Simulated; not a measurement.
KF (CsCl type), relaxed with r2SCAN, was run under altered settings. All numbers are computed, without spin polarisation but where a row says otherwise.

```xyz
2
Lattice="3.1789 0.0000 0.0000 0.0000 3.1789 0.0000 0.0000 0.0000 3.1789" Properties=species:S:1:pos:R:3 pbc="T T T"
K     0.0000    0.0000    0.0000
F     1.5894    1.5894    1.5894
```

The base run's other keys:
```yaml
kpoints:
  mp_grid: { grid: [6, 6, 6] }
hamiltonian:
  xc: pbe
scf:
  occupations: { method: fixed }
  n_extra_bands: 4
```

It takes 6 iterations with 619 plane waves at 420 eV and 20 k points, and leaves a mean stress of +2.93 GPa. The gap over this mesh is 6.816 eV. It ran on 4 threads of Arm Neoverse N1, with other jobs on the host.

Outcomes, with energy and stress as changes against the base:
```csv
setting,outcome,ΔF (meV/atom),Δ mean stress (GPa),gap on the mesh (eV),iterations,wall time
scf.occupations: gaussian 0.2,converged,0.0,0.00,6.816,6,0.6 s
hamiltonian.xc: r2scan (cutoff then 500 eV),converged,–,-2.92,7.724,6,1.2 s
scf.occupations: methfessel_paxton 0.05,converged,0.0,0.00,6.816,6,0.58 s
hamiltonian.dispersion: d3bj,converged,-190,-1.85,6.816,6,0.57 s
scf.occupations: fermi_dirac 0.5,converged,-0.2,+0.01,6.817,6,0.59 s
basis.ecutrho_ratio: 12,converged,0.0,0.00,6.816,6,0.7 s
scf.mixing.ndim: 30,converged,0.0,0.00,6.816,6,0.58 s
basis.ecutrho_ratio: 8,converged,0.0,0.00,6.816,6,0.63 s
basis.ecutwfc: 600,converged,-2.6,0.00,6.814,6,0.72 s
scf.occupations: cold 0.5,converged,0.0,0.00,6.816,6,0.59 s
scf.n_extra_bands: 24,converged,0.0,0.00,6.816,8,0.75 s
basis.xc_grid: 3,converged,0.0,0.00,6.816,6,0.6 s
hamiltonian.dispersion: d2,refused,–,–,–,–,0.03 s
```
A dash marks a value that wasn't obtained or can't be compared. Stress is positive in compression. The base took 0.57 s.

- hamiltonian.xc: r2scan. The cutoff follows the functional, from 420 to 500 eV. The mean stress moves by -2.92 GPa and the gap on the mesh by +0.908 eV (to 7.724). It's another functional on the same cell, so totals aren't comparable.
- hamiltonian.dispersion: d3bj. The free energy moves by -190 meV an atom, the mean stress by -1.85 GPa and the gap on the mesh by 0.000 eV (to 6.816). A pairwise correction adds to energy, forces and stress after the SCF and leaves the bands alone.
- basis.ecutwfc: 600. 1045 plane waves in place of 619. The free energy moves by -2.6 meV an atom, the mean stress by 0.00 GPa and the gap on the mesh by -0.002 eV (to 6.814). The base cutoff was converged to that degree.
- hamiltonian.dispersion: d2. It is rejected at once. Error: YAML parse error: line 13 column 15: hamiltonian.dispersion: `d2` is not `none`, `rvv10`, `d3bj`, `d3bjatm`, `d4` or a map `{method: …, s8: …, a1: …, a2_bohr: …}` (numbers without units, a2 in bohr) or `{method: …, functional: …}`

Within 1 meV an atom, 0.1 GPa and 0.005 eV of the base stay: scf.occupations: gaussian 0.2; scf.occupations: methfessel_paxton 0.05; scf.occupations: fermi_dirac 0.5; basis.ecutrho_ratio: 12; scf.mixing.ndim: 30; basis.ecutrho_ratio: 8; scf.occupations: cold 0.5; scf.n_extra_bands: 24; basis.xc_grid: 3.
